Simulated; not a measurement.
# A trial form of SiGe3Ru

These are results of DFT PBE, scalar-relativistic, plane waves, PAW, not measurements. Cutoff 420 eV, Gaussian smearing, Γ-centred meshes. Cell and atoms relax first on a coarse mesh and then on a finer one. In between, the cell is made exact in the group found at 0.06 Å. In metals the finer mesh still leaves noise of several meV/atom or more. The steps can't lower the symmetry of their start. No spin polarisation in the relaxation; trial moments died out in a coarse test.

The cell of SiGe3Ru is invented: random cell by space group and Wyckoff sites (P-6m2, No. 187). Lengths were set from tabulated atomic sizes, so they are only a guess.

```cif
data_structure
_symmetry_space_group_name_H-M 'P-6m2'
_symmetry_Int_Tables_number 187
_cell_length_a 3.6955
_cell_length_b 3.6955
_cell_length_c 8.0804
_cell_angle_alpha 90.000
_cell_angle_beta 90.000
_cell_angle_gamma 120.000
_cell_volume 95.57
loop_
_atom_site_label
_atom_site_type_symbol
_atom_site_symmetry_multiplicity
_atom_site_Wyckoff_symbol
_atom_site_fract_x
_atom_site_fract_y
_atom_site_fract_z
_atom_site_occupancy
Si1 Si 1 e 0.66667 0.33333 0.00000 1
Ge1 Ge 2 h 0.33333 0.66667 0.27469 1
Ge2 Ge 1 f 0.66667 0.33333 0.50000 1
Ru1 Ru 1 d 0.33333 0.66667 0.50000 1
```

The zero of energy is the elements' standard structures at the same level; no fitted shifts are applied.

Question: Describe the relaxed structure.

Answer: The symmetry stays P-6m2 (No. 187). The volume per atom grows by 11.5 %, from 19.1 to 21.3 Å³. The shortest distance goes from 1.82 Å (Ge–Ru) to 2.30 Å (Ge–Ru). The ratio c/a of the conventional cell changes by a factor of 0.89. The energy falls by about 2.4 eV/atom (the start's value is from the coarse mesh). Conventional cell: a = 3.980 Å, c = 7.770 Å. Around Si lie 6 Ge at 2.70 Å; around Ge on a site of symmetry 3m lie 1 Ru at 2.47 Å, 3 Si at 2.70 Å and 1 Ge at 2.83 Å; Ge on a site of symmetry -6m2 is surrounded by 3 Ru at 2.30 Å; Ru has 3 Ge at 2.30 Å and 2 Ge at 2.47 Å.

```
Si Ge Ru
1.0
     3.98009    0.00000    0.00000
    -1.99004    3.44686    0.00000
     0.00000    0.00000    7.76959
Si Ge Ru
1 3 1
Direct
  0.66667 0.33333 0.00000
  0.33333 0.66667 0.18240
  0.33333 0.66667 0.81760
  0.66667 0.33333 0.50000
  0.33333 0.66667 0.50000
```

Question: How does it come out in energy, and is it a metal?

Answer: The energy over the elements is +0.27 eV/atom and the gap on the 12×12×6 mesh of the 5-atom cell is 0 eV (a metal).

A positive value: parting into the elements would lower its energy.

The last run used Gaussian smearing of 0.10 eV. Symmetry constrained the relaxation, so the result can be a saddle point. Another cell of SiGe3Ru relaxed alike, in P-6c2, lies 86 meV/atom lower, so this cell isn't the stable form at this level.

Wall times, where recorded: PBE single point (2 runs, 5 atoms), 9 to 33 s each; PBE cell relaxation (3 runs, 5 to 10 atoms), 75 s to 4.8 min each. They ran on one thread of Intel Xeon at 2.5 GHz (Skylake/Cascade Lake). Launch command: `dft run input.yaml --threads 1 --pin off --max-ram 2560MiB --backend cpu --events-out ev --progress --plain --runs-dir out`. This isn't a like-for-like benchmark. The hosts were shared, so the times are rough. The program was a development build.
